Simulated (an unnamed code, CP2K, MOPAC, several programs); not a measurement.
Energy against volume for Rb2BrF as one 4-atom ordering (R-3m) on the rocksalt lattice, at fixed shape and fractional coordinates, computed by several methods (PBE and r2SCAN, where shown, with plane waves in the unnamed code); the cell shown is that of r2SCAN. With free coordinates or axes held, a curve is too stiff, and on another method's shape its minimum isn't the method's own volume. It is trigonal, R-3m (No. 166); conventional cell a = 4.383 Å, c = 22.061 Å, 30.58 Å³ an atom. F is surrounded by 6 Rb at 2.92 Å; Br is surrounded by 6 Rb at 3.36 Å; Rb is surrounded by 3 F at 2.92 Å and 3 Br at 3.36 Å. All values are calculated for a non-magnetic cell, which may be hypothetical. Energies count from each curve's lowest point; fits are third-order Birch-Murnaghan.

```
F Br Rb
1.0
     2.19145    1.26524    7.35372
    -2.19145    1.26524    7.35372
     0.00000   -2.53047    7.35372
F Br Rb
1 1 2
Direct
  0.00000 0.00000 0.00000
  0.50000 0.50000 0.50000
  0.26707 0.26707 0.26707
  0.73293 0.73293 0.73293
```

PBE/SZV (CP2K), on the shape of the cell shown:

| V (Å³/atom) | E (meV/atom) |
| --- | --- |
| 26.914 | 158.72 |
| 28.749 | 80.69 |
| 30.585 | 33.27 |
| 32.420 | 8.87 |
| 34.255 | 0.00 |

The lowest point is an end point, so the minimum isn't bracketed.

light PBE (260 eV, its own mesh), on the shape of the cell shown:
```
V (Å³/atom)  E (meV/atom)
     28.138         35.44
     29.361         13.24
     30.585         13.76
     31.808          0.00
     33.031          4.93
     34.255         12.91
```
The points scatter about a smooth fit, as a low cutoff and a light mesh can make them, so no fit is quoted.

PM7 (MOPAC), on the shape of the cell shown, as a cluster of 108 atoms at the zone centre:
```
V (Å³/atom)  E (meV/atom)
     26.914        974.92
     28.749        599.07
     30.585        328.65
     32.420        135.82
     34.255          0.00
```
This method gives a far smaller gap than DFT in a full basis, or none.
The lowest point is an end point, so the minimum isn't bracketed.

Question: PBE, on the shape of its own relaxed cell, gives

| V (Å³/atom) | E (meV/atom) |
| --- | --- |
| 30.343 | 6.77 |
| 31.312 | 1.58 |
| 32.280 | 0.00 |
| 33.248 | 1.46 |
| 34.217 | 5.46 |

What equilibrium volume and bulk modulus follow?

Answer: V₀ = 32.27 Å³ an atom and B₀ = 17 GPa.

Question: r2SCAN, on the shape of its own relaxed cell, gives
```tsv
V (Å³/atom)	E (meV/atom)
28.749	7.79
29.667	1.79
30.585	0.00
31.502	1.70
32.420	6.32
```
What equilibrium volume and bulk modulus follow?

Answer: V₀ = 30.57 Å³ an atom and B₀ = 20 GPa.

Spin-orbit coupling is left out.

Wall-clock times, where recorded: PBE single point in the unnamed code (11 runs, 4 atoms), 0.94 to 3.7 s each on 2 threads; r2SCAN single point in the unnamed code (5 runs, 4 atoms), 7 to 8.2 s each on 2 threads. They ran on Intel Xeon Platinum 8259CL (Skylake/Cascade Lake). Each time covers all that its run computed. The hosts were shared, and the unnamed code was a development build.
